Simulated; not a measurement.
**Energy ranking of Si5O structures**

Method: DFT PBE, scalar-relativistic, plane waves, PAW. All cells share a 420 eV cutoff and Γ-centred k meshes spaced at most about 0.3 Å⁻¹ (about 0.25 or finer for metals, 2π included). No spin polarisation.

Energies over the elements count from the elements' standard structures at the same level (O₂ as a molecule), with no fitted energy shifts.

Temperature and zero-point effects are left out. Only the structures computed here compete, so a lower one can exist.

Invented guesses were relaxed alike, and ends that match in structure were merged. ΔE counts from the first row. Coordination counts Si atoms around O (those within 1.25 times the shortest such distance or 1.15 times the sum of covalent radii, 1.27 where that leaves under three; a plus sign parts nearer from farther groups; the shortest distance is added where it exceeds 1.18 times the sum of covalent radii). The ends were matched against large subsets of the Crystallography Open Database and the Materials Project, so a missing match doesn't prove that a structure is unreported.

```csv
#,reached from,type and space group,atoms,Å³/atom,coordination,ΔE (meV/atom),gap on mesh (eV),in databases
1,random cell,P-62m (No. 189),6,16.5,O 3,0,0.00,no match
2,random cell,P6/mmm (No. 191),6,20.0,O 2,56,0.00,no match
3,MgCd5 type (P-6m2),P-6m2 (No. 187),6,12.9,O 6 from 2.2 Å,246,0.00,no match
4,Hf5Pb type (P4/mmm),P4/mmm (No. 123),6,13.3,O 8+2 from 2.4 Å,410,0.00,no match
5,random cell,I4/mmm (No. 139),6,15.1,O 8 from 2.5 Å,448,0.00,no match
6,HoCu5 type (P6/mmm),P6/mmm (No. 191),6,15.0,O 6+12 from 2.7 Å,634,0.00,no match
7,DyCu5 type (F-43m),F-43m (No. 216),6,14.5,O 16 from 2.9 Å,701,0.00,no match
```

The lowest: Space group P-62m (No. 189), hexagonal, a = 6.625 Å, c = 2.607 Å. Around Si on a site of symmetry m2m lie 1 O at 1.85 Å and 2 Si at 2.41 Å; around Si on a site of symmetry -6 lie 3 Si at 2.41 Å and 2 Si at 2.61 Å; O is surrounded by 3 Si at 1.85 Å. Its energy over the elements is −0.04 eV/atom. It lies below the elements, which doesn't yet make it stable against other compounds or structures. An observed structure of this formula, if there is one, may be missing.

```
Si O
1.0
     6.62528    0.00000    0.00000
    -3.31264    5.73767    0.00000
     0.00000    0.00000    2.60729
Si O
5 1
Direct
  0.72125 0.00000 0.00000
  0.00000 0.72125 0.00000
  0.27875 0.27875 0.00000
  0.33333 0.66667 0.00000
  0.66667 0.33333 0.00000
  0.00000 0.00000 0.00000
```

The second: Space group P6/mmm (No. 191), hexagonal, a = 4.875 Å, c = 5.824 Å. Si on a site of symmetry 6mm has 1 O at 1.65 Å, 1 Si at 2.53 Å and 6 Si at 2.75 Å; Si on a site of symmetry mmm is surrounded by 4 Si at 2.44 Å and 4 Si at 2.75 Å; O is surrounded by 2 Si at 1.65 Å. Counting Si atoms around O, the first has O 3 and the second has O 2. The first and the second both hold Si–Si nets. Cells relaxed within their symmetry can be saddle points. Some candidate types were left out of the draw beforehand, so a known form may be missing.
